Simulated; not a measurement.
Crystal: VS2.

```
V S
1.0
     3.46416    0.00000    0.00000
    -1.73208    3.00005    0.00000
     0.00000    0.00000    5.58840
V S
1 2
Direct
  0.00000 0.00000 0.00000
  0.33333 0.66667 0.25200
  0.66667 0.33333 0.74800
```

The cell was built by a generator and isn't the measured one.

| Quantity | Value |
| --- | --- |
| Program | unnamed code |
| Task | relaxation of cell and atoms |
| Functional | PBE |
| Potentials or basis | built-in PAW |
| Cutoff | 420 eV (not typed: the program's choice for these potentials) |
| k mesh | 7 × 7 × 4 |
| Occupations | fermi-dirac, width 0.05 eV |
| Spin | collinear spin, ferromagnetic start |
| Starting moments | [2.0, 0.0, 0.0] μB |

At the start: volume 19.36 Å³/atom.

Q: Where does the relaxation end?

A: It ends after 16 steps and the volume is 19.94 Å³/atom (+3.0 %); space group P-3m1 (No. 164, to 0.05 Å); moment 0.61 μB per cell.

The path:
```
step  energy change (eV)  largest force (eV/Å)  volume (Å³)
   1              0.0000                0.7312        58.08
   2             -0.2433                0.1782        53.85
   3             -0.2871                0.2673        51.30
   4             -0.3135                0.2810        54.45
   5             -0.3199                0.0220        54.87
   6             -0.3214                0.0086        55.47
   7             -0.3215                0.0017        55.80
   8             -0.3257                0.0007        55.80
   9             -0.3280                0.0099        56.87
  10             -0.3292                0.0194        58.22
  11             -0.3292                0.0051        58.71
  12             -0.3292                0.0005        58.82
  13             -0.3301                0.0009        58.82
  14             -0.3302                0.0103        59.49
  15             -0.3302                0.0001        59.83
  16             -0.3303                0.0003        59.83
```

Final structure:
```cif
data_structure
_symmetry_space_group_name_H-M 'P 1'
_symmetry_Int_Tables_number 1
_cell_length_a 3.1906
_cell_length_b 3.1906
_cell_length_c 6.7861
_cell_angle_alpha 90.000
_cell_angle_beta 90.000
_cell_angle_gamma 120.000
_cell_volume 59.83
loop_
_atom_site_label
_atom_site_type_symbol
_atom_site_fract_x
_atom_site_fract_y
_atom_site_fract_z
_atom_site_occupancy
V1 V 0.00000 0.00000 0.00000 1
S1 S 0.33333 0.66667 0.21621 1
S2 S 0.66667 0.33333 0.78379 1
```

Caveat: the plane-wave basis is chosen anew once the cell has moved, so the energies of steps on either side of that aren't comparable; this functional lacks dispersion, which binds the layers, so the pressure and a relaxed spacing across them are unreliable.

Time and hardware: the PBE cell relaxation behind this (3 atoms in its input) took 29 s of wall time on 2 threads of Arm Neoverse V2, with a peak memory of 0.36 GiB. The command was `dft run input.yaml --threads 2 --pin off --max-ram 5632MiB --backend cpu --events-out ev --progress --plain --runs-dir out`. The host was shared with other jobs. The program was a development build.
